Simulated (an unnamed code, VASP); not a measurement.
# One calculation of MoSe2, two programs

INCAR

```
SYSTEM = MoSe2
PREC = Accurate ; ENCUT = 520
EDIFF = 1E-6 ; ISMEAR = 0
SIGMA = 0.01 ; LREAL = .False.
LASPH = .True. ; NELM = 100
ALGO = Normal ; ISIF = 2
LWAVE = .False. ; LCHARG = .False.
GGA = PS ; NBANDS = 20
```

KPOINTS

```
Automatic mesh
0
Gamma
  6 6 6
  0 0 0
```

Contents of POSCAR:

```
MoSe2
1.0
    1.6541560074      0.9550274162      6.5331238328
   -1.6541560074      0.9550274162      6.5331238328
    0.0000000000     -1.9100548323      6.5331238328
Mo Se
1 2
Direct
   -0.0000218109     -0.0000218109     -0.0000218109
    0.4178292499      0.4178292499      0.4178292499
    0.2488592276      0.2488592276      0.2488592276
```

Input for the unnamed code:

```yaml
crystal:
  lattice:
    - [1.6541560074, 0.9550274162, 6.5331238328]
    - [-1.6541560074, 0.9550274162, 6.5331238328]
    - [0.0, -1.9100548323, 6.5331238328]
  atoms:
    - { symbol: Mo, position: [-2.18109e-05, -2.18109e-05, -2.18109e-05] }
    - { symbol: Se, position: [0.4178292499, 0.4178292499, 0.4178292499] }
    - { symbol: Se, position: [0.2488592276, 0.2488592276, 0.2488592276] }
kpoints:
  mp_grid: { grid: [6, 6, 6] }
hamiltonian:
  xc: pbesol
scf:
  occupations: { method: fixed }
  n_extra_bands: 4
output:
  forces: true
  stress: true
  eigenvalues: true
```

Alike in both runs: task single point; functional PBEsol; k mesh 6 × 6 × 6; no spin polarisation.

```csv
,VASP,unnamed code
version,VASP 6.6.1,unnamed code
potentials or method,"VASP PAW PBE potentials, release 64 (Mo_sv, Se)",plane waves
plane-wave cutoff (eV),520,420
occupations,"gaussian, width 0.01 eV",fixed
valence electrons in the cell,26,46
```

VASP gave:

- gap on the k mesh at the Fermi level (eV): 0.91
- pressure (GPa): -1.7
- largest component of the traceless stress (GPa): 1.22
- rms of the force components (eV/Å): 0.022

**Question.** Estimate the unnamed code's values.

**Answer.** gap on the k mesh at the Fermi level (eV): 0.91; pressure (GPa): -2.0; largest component of the traceless stress (GPa): 1.16; rms of the force components (eV/Å): 0.043.

Atom by atom the forces differ by 0.021 eV/Å (rms over components). The two sets of potentials don't hold the same shells in valence.

Caveats: the PAW data sets were made with another functional, which shifts forces and pressure a little (VASP). A k mesh can miss the band edges.

How long it took:

|  | unnamed code | VASP |
| --- | --- | --- |
| wall time | 2.8 s | not given |
| run on | 4 threads | 1 core |
| processor | not recorded | Intel Xeon Platinum 8488C (Sapphire Rapids) |
| launch command | `dft run input.yaml --threads 4 --pin off --max-ram 3686MiB --backend cpu --events-out ev --progress --plain --runs-dir out` | `mpirun -np 1 vasp_std > vasp.out` |

Each time is that of a single run on a host shared with other jobs, which can slow it. A time includes anything else that the run computed. The unnamed code was a development build.
